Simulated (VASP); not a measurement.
# Mg2Si in VASP: notebook

Runs on Mg2Si. Level: PBE. Tasks: relaxation of the atoms.

All numbers are computed with VASP 6.6.1; they aren't measurements. Logs are shortened: lines on timing, memory, paths and dates and some standing lists are left out, and cuts for length are marked.

## (1) The slab as given

The cell holds a slab with vacuum, 9 atoms: a = 4.497 Å, b = 4.497 Å, c = 31.179 Å, α = 90.00°, β = 90.00°, γ = 120.00°.

The cell was built by a generator and needn't be a form met in nature.

## (2) Relaxation of the atoms, PBE

File INCAR:

```
PREC     = Accurate       # precision mode
ENCUT    = 520            # plane-wave cutoff, eV
EDIFF    = 1E-6           # SCF threshold, eV
ISMEAR   = 0              # smearing method
SIGMA    = 0.03           # smearing width, eV
LREAL    = F              # projectors in reciprocal space
LASPH    = T              # aspherical terms in the spheres
NELM     = 120            # most SCF steps
ALGO     = Fast           # electronic algorithm
ISIF     = 2              # what is computed and relaxed
LWAVE    = F              # write WAVECAR
LCHARG   = F              # write CHGCAR
LDIPOL   = T            
IDIPOL   = 3            
DIPOL    = 0.5 0.5 0.500
GGA      = PE             # functional
IBRION   = 2              # ionic algorithm
NSW      = 90             # ionic steps
EDIFFG   = -0.01          # ionic threshold
KPAR     = 2
```

File KPOINTS:

```
regular mesh
0
Gamma
  7 7 1
```

File POSCAR:

```
Mg2Si
1.0
    4.4967607000      0.0000000000      0.0000000000
   -2.2483804000      3.8943090000      0.0000000000
    0.0000000000      0.0000000000     31.1789060600
Mg Si
6 3
Direct
    0.0000000000      0.0000000000      0.3528026300
    0.3333330000      0.6666670000      0.4116815800
    0.6666670000      0.3333330000      0.4705605300
    0.0000000000      0.0000000000      0.5294394700
    0.3333330000      0.6666670000      0.5883184200
    0.6666670000      0.3333330000      0.6471973700
    0.6666670000      0.3333330000      0.3822404900
    0.3333330000      0.6666670000      0.5000016100
    0.0000000000      0.0000000000      0.6177595100
```

Potentials or basis: VASP PAW PBE potentials, release 64 (Mg, Si).

Started as:

```sh
$ cat potpaw_PBE.64/Mg/POTCAR potpaw_PBE.64/Si/POTCAR > POTCAR
$ mpirun -np 2 vasp_std > vasp.out
```

OUTCAR:

```text
PREC = Accurate
   ENCUT = 520
   EDIFF = 1E-6
   ISMEAR = 0
   LREAL = F
   LASPH = T
   NELM = 120
   ISIF = 2
   GGA = PE
   IBRION = 2
   NSW = 90
   EDIFFG = -0.01

 ion  position               nearest neighbor table
   1  0.000  0.000  0.353-   7 2.75   7 2.75   7 2.75   2 3.18   2 3.18   2 3.18
   2  0.333  0.667  0.412-   7 2.75   7 2.75   7 2.75   8 2.75   3 3.18   3 3.18   1 3.18   1 3.18
                             1 3.18   3 3.18
   3  0.667  0.333  0.471-   8 2.75   8 2.75   8 2.75   7 2.75   4 3.18   2 3.18   2 3.18   4 3.18
                             4 3.18   2 3.18
   4  0.000  0.000  0.529-   8 2.75   8 2.75   8 2.75   9 2.75   3 3.18   5 3.18   3 3.18   3 3.18
                             5 3.18   5 3.18
   5  0.333  0.667  0.588-   8 2.75   9 2.75   9 2.75   9 2.75   6 3.18   6 3.18   4 3.18   4 3.18
                             4 3.18   6 3.18
   6  0.667  0.333  0.647-   9 2.75   9 2.75   9 2.75   5 3.18   5 3.18   5 3.18
   7  0.667  0.333  0.382-   1 2.75   1 2.75   1 2.75   2 2.75   2 2.75   2 2.75   3 2.75
   8  0.333  0.667  0.500-   5 2.75   4 2.75   4 2.75   4 2.75   3 2.75   3 2.75   3 2.75   2 2.75

   9  0.000  0.000  0.618-   6 2.75   6 2.75   6 2.75   5 2.75   5 2.75   5 2.75   4 2.75

  LATTYP: Found a hexagonal cell.
 ALAT       =     4.4967607000
 C/A-ratio  =     6.9336369311

  Lattice vectors:

 A1 = (   4.4967607000,   0.0000000000,   0.0000000000)
 A2 = (  -2.2483804000,   3.8943090000,   0.0000000000)
 A3 = (   0.0000000000,   0.0000000000,  31.1789060600)

Analysis of symmetry for initial positions (statically):
=====================================================================
 Subroutine PRICEL returns:
 Original cell was already a primitive cell.

 Routine SETGRP: Setting up the symmetry group for a
 hexagonal supercell.

 Subroutine GETGRP returns: Found 12 space group operations
 (whereof  6 operations were pure point group operations)
 out of a pool of 24 trial point group operations.

The static configuration has the point symmetry C_3v.
 The point group associated with its full space group is D_3d.

Analysis of symmetry for dynamics (positions and initial velocities):
=====================================================================
 Subroutine PRICEL returns:
 Original cell was already a primitive cell.

 Routine SETGRP: Setting up the symmetry group for a
 hexagonal supercell.

 Subroutine GETGRP returns: Found 12 space group operations
 (whereof  6 operations were pure point group operations)
 out of a pool of 24 trial point group operations.

The dynamic configuration has the point symmetry C_3v.
 The point group associated with its full space group is D_3d.

 Subroutine INISYM returns: Found 12 space group operations
 (whereof  6 operations are pure point group operations),
 and found     1 'primitive' translations

----------------------------------------------------------------------------------------

                                     Primitive cell

  volume of cell :     545.9980

  direct lattice vectors                    reciprocal lattice vectors
     4.496760700  0.000000000  0.000000000     0.222382303  0.128392485  0.000000000
    -2.248380400  3.894309000  0.000000000     0.000000000  0.256784965  0.000000000
     0.000000000  0.000000000 31.178906060     0.000000000  0.000000000  0.032072966

  length of vectors
     4.496760700  4.496760724 31.178906060     0.256784966  0.256784965  0.032072966

  position of ions in fractional coordinates (direct lattice)
     0.000000000  0.000000000  0.352802630
     0.333333000  0.666667000  0.411681580
     0.666667000  0.333333000  0.470560530
     0.000000000  0.000000000  0.529439470
     0.333333000  0.666667000  0.588318420
     0.666667000  0.333333000  0.647197370
     0.666667000  0.333333000  0.382240490
     0.333333000  0.666667000  0.500001610
     0.000000000  0.000000000  0.617759510

  ion indices of the primitive-cell ions
   primitive index   ion index
                 1           1
                 2           2
                 3           3
                 4           4
                 5           5
                 6           6
                 7           7
                 8           8
                 9           9

----------------------------------------------------------------------------------------

 KPOINTS: regular mesh

Automatic generation of k-mesh.
 Grid dimensions read from file:
 generate k-points for:    7    7    1

 Generating k-lattice:

  Cartesian coordinates                     Fractional coordinates (reciprocal lattice)
     0.031768900  0.018341784  0.000000000     0.142857143 -0.000000000  0.000000000
     0.000000000  0.036683566  0.000000000     0.000000000  0.142857143  0.000000000
     0.000000000  0.000000000  0.032072966     0.000000000  0.000000000  1.000000000

  Length of vectors
     0.036683567  0.036683566  0.032072966

  Shift w.r.t. Gamma in fractional coordinates (k-lattice)
     0.000000000  0.000000000  0.000000000

 Subroutine IBZKPT returns following result:
 ===========================================

 Found      8 irreducible k-points:

 Following reciprocal coordinates:
            Coordinates               Weight
  0.000000  0.000000  0.000000      1.000000
  0.142857  0.000000  0.000000      6.000000
  0.285714  0.000000  0.000000      6.000000
  0.428571  0.000000  0.000000      6.000000
  0.142857  0.142857  0.000000      6.000000
  0.285714  0.142857  0.000000     12.000000
  0.428571  0.142857  0.000000      6.000000
  0.285714  0.285714  0.000000      6.000000
   k-points           NKPTS =      8   k-points in BZ     NKDIM =      8   number of bands    NBANDS=     17
   number of dos      NEDOS =    301   number of ions     NIONS =      9
   total plane-waves  NPLWV = 311040
   dimension x,y,z NGX =    36 NGY =   36 NGZ =  240
   dimension x,y,z NGXF=    72 NGYF=   72 NGZF=  480
   ions per type =               6   3
   NGX,Y,Z   is equivalent  to a cutoff of  13.31, 13.31, 12.80 a.u.
   NGXF,Y,Z  is equivalent  to a cutoff of  26.62, 26.62, 25.59 a.u.
 SYSTEM =  unknown system
   PREC   = accura    normal or accurate (medium, high low for compatibility)
   ISTART =      0    job   : 0-new  1-cont  2-samecut
   ICHARG =      2    charge: 1-file 2-atom 10-const
   ISPIN  =      1    spin polarized calculation?
   LNONCOLLINEAR =      F non collinear calculations
   LSORBIT =      F    spin-orbit coupling
   LASPH  =      T    aspherical Exc in radial PAW
   ENCUT  =  520.0 eV  38.22 Ry    6.18 a.u.   8.36  8.36 57.97*2*pi/ulx,y,z
   NELM   =    120;   NELMIN=  2; NELMDL= -5     # of ELM steps
   EDIFF  = 0.1E-05   stopping-criterion for ELM
   LREAL  =      F    real-space projection
   EDIFFG = -.1E-01   stopping-criterion for IOM
   NSW    =     90    number of steps for IOM
   IBRION =      2    ionic relax: 0-MD 1-quasi-New 2-CG
   NFREE  =      1    steps in history (QN), initial steepest desc. (CG)
   ISIF   =      2    stress and relaxation
   ISYM   =      2    0-nonsym 1-usesym 2-fastsym
   POTIM  = 0.5000    time-step for ionic-motion
   TEBEG  =    0.0;   TEEND  =   0.0 temperature during run
   PSTRESS=    0.0 pullay stress
   NELECT =      24.0000    total number of electrons
   NUPDOWN=      -1.0000    fix difference up-down
   EMIN   =  10.00;   EMAX   =-10.00  energy-range for DOS
   EFERMI =   0.00;   METHOD = LEGACY
   ISMEAR =     0;   SIGMA  =   0.03  broadening in eV -4-tet -1-fermi 0-gaus
   EFERMI_NEDOS =   21; number of points for ismear=-14 and -15
   IALGO  =     68    algorithm
   IMIX   =      4    mixing-type and parameters
     AMIX     =   0.40;   BMIX     =  1.00
     AMIX_MAG =   1.60;   BMIX_MAG =  1.00
  volume/ion in A,a.u.               =      60.67       409.40
  Fermi-wavevector in a.u.,A,eV,Ry     =   0.577761  1.091810  4.541731  0.333808
  Thomas-Fermi vector in A             =   1.620795
   LORBIT       =      0    0 simple, 1 ext, 2 COOP (PROOUT), +10 PAW based schemes
   GGA     = PE    functional components
   LHFCALC =     F    Hartree Fock is set to
   AEXX    =    0.0000 exact exchange contribution
   IVDW    =     0    specifies the selected vdW correction
   LEPSILON=     F    determine dielectric tensor
   LRPA    =     F    only Hartree local field effects (RPA)
 conjugate gradient relaxation of ions
 non-spin polarized calculation
 RMM-DIIS sequential band-by-band and
 Gauss-broadening in eV      SIGMA  =   0.03
  energy-cutoff  :      520.00
  volume of cell :      546.00
 maximum number of plane-waves:     14773
 NGX is ok and might be reduce to    36
   NGX = 17   NGY = 17   NGZ =115

--------------------------------------- Ionic step        1  -------------------------------------------

 number of electron      23.9999999 magnetization

 Free energy of the ion-electron system (eV)
  ---------------------------------------------------
  ext. energy  EPLUGINS =         0.00000000
  ---------------------------------------------------
  free energy    TOTEN  =       -25.29495431 eV

  energy without entropy =      -25.29495431  energy(sigma->0) =      -25.29495431

------------------------ aborting loop because EDIFF is reached ----------------------------------------

  FORCE on cell =-STRESS in cart. coord.  units (eV):
  Direction    XX          YY          ZZ          XY          YZ          ZX
  --------------------------------------------------------------------------------------
  -------------------------------------------------------------------------------------
  Total       -2.1025899     -2.1025899     -1.0074201      0.0000000      0.0000000      0.0000000
  in kB       -6.1698427     -6.1698427     -2.9561749      0.0000001      0.0000000      0.0000000
  external PRESSURE =      -5.0986201 kB  Pullay stress =       0.0000000 kB
[... 110 lines left out ...]
  FREE ENERGIE OF THE ION-ELECTRON SYSTEM (eV)
  ---------------------------------------------------
  free  energy   TOTEN  =       -25.4142502296 eV

  energy  without entropy=      -25.4142502296  energy(sigma->0) =      -25.41425023

[... ionic steps 4 to 8 ...]

--------------------------------------- Ionic step        9  -------------------------------------------

 number of electron      23.9999999 magnetization

------------------------ aborting loop because EDIFF is reached ----------------------------------------
[... 81 lines left out ...]
--------------------------------------- Ionic step       11  -------------------------------------------

 number of electron      23.9999999 magnetization

 dipolmoment           0.000000      0.000000     -0.000212 electrons x Angstroem

 Free energy of the ion-electron system (eV)
  ---------------------------------------------------
  ext. energy  EPLUGINS =         0.00000000
  ---------------------------------------------------
  free energy    TOTEN  =       -25.43110986 eV

  energy without entropy =      -25.43110986  energy(sigma->0) =      -25.43110986

 E-fermi :  -0.7454     XC(G=0):  -3.5918

 val. band max:       -0.9127267183   @ k =   0.0000   0.0000   0.0000
 cond. band min:      -0.3008078576   @ k =   0.4286   0.0000   0.0000
 fundamental gap:      0.6119188607
 Fermi energy:        -0.7453589625

 k-point     1 :       0.0000    0.0000    0.0000
  band No.  band energies     occupation
      1      -9.6959      2.00000
      2      -9.2354      2.00000
      3      -8.6822      2.00000
      4      -4.8583      2.00000
      5      -3.3538      2.00000
      6      -1.8695      2.00000
[... 139 lines left out ...]
      6      -4.4930      2.00000
[... 9 lines left out ...]
     16       1.5385      0.00000
     17       2.4853      0.00000

------------------------ aborting loop because EDIFF is reached ----------------------------------------

 vacuum level on the upper side and lower side of the slab       (xc-potential included)        -0.169        -0.167

  FORCE on cell =-STRESS in cart. coord.  units (eV):
  Direction    XX          YY          ZZ          XY          YZ          ZX
  --------------------------------------------------------------------------------------
  -------------------------------------------------------------------------------------
  Total       -1.0568483     -1.0568483     -0.0079128      0.0000000      0.0000000     -0.0000000
  in kB       -3.1012171     -3.1012171     -0.0232194      0.0000000      0.0000000     -0.0000000
  external PRESSURE =      -2.0752179 kB  Pullay stress =       0.0000000 kB
[... 24 lines left out ...]
  FREE ENERGIE OF THE ION-ELECTRON SYSTEM (eV)
  ---------------------------------------------------
  free  energy   TOTEN  =       -25.4311098621 eV

  energy  without entropy=      -25.4311098621  energy(sigma->0) =      -25.43110986

 reached required accuracy - stopping structural energy minimisation

 vacuum level on the upper side and lower side of the slab         2.265         2.266
```

It took 17 min on 2 MPI ranks of Intel Xeon Platinum 8375C at 2.90GHz (Ice Lake), shared host; peak memory 0.73 GiB.

Results:

```
Free energy                  : -25.4311 eV
Energy gained by relaxing    : 15.1 meV/atom
Ionic steps                  : 11
Largest force after relaxing : 0.004 eV/Å
Band gap on the k mesh       : 0.61 eV, indirect (least direct gap 1.32 eV)
```

Forces in eV/Å, atoms in the order of the input:
```
Mg   0.000  0.000  0.001
Mg   0.000  0.000 -0.004
Mg   0.000  0.000  0.004
Mg   0.000  0.000 -0.004
Mg   0.000  0.000  0.004
Mg   0.000  0.000 -0.001
Si   0.000  0.000  0.000
Si   0.000  0.000  0.000
Si   0.000  0.000  0.000
```

The path:
```csv
step,energy change (eV),largest force (eV/Å),pressure (GPa)
1,0.0000,0.5680,-0.51
2,-0.0499,0.4539,-0.49
3,-0.1193,0.1687,-0.42
4,-0.1202,0.1814,-0.41
5,-0.1267,0.0915,-0.39
6,-0.1303,0.0698,-0.35
7,-0.1319,0.0439,-0.34
8,-0.1342,0.0387,-0.29
9,-0.1344,0.0502,-0.27
10,-0.1358,0.0242,-0.24
11,-0.1362,0.0043,-0.21
```

Final structure:
```xyz
9
Lattice="4.4968 0.0000 0.0000 -2.2484 3.8943 0.0000 0.0000 0.0000 31.1789" Properties=species:S:1:pos:R:3 pbc="T T T"
Mg    0.0000    0.0000   11.1931
Mg    0.0000    2.5962   12.8579
Mg    2.2484    1.2981   14.6541
Mg    0.0000    0.0000   16.5248
Mg    0.0000    2.5962   18.3210
Mg    2.2484    1.2981   19.9859
Si    2.2484    1.2981   11.8551
Si    0.0000    2.5962   15.5895
Si    0.0000    0.0000   19.3238
```

(Part 1 of 2 ends here.)
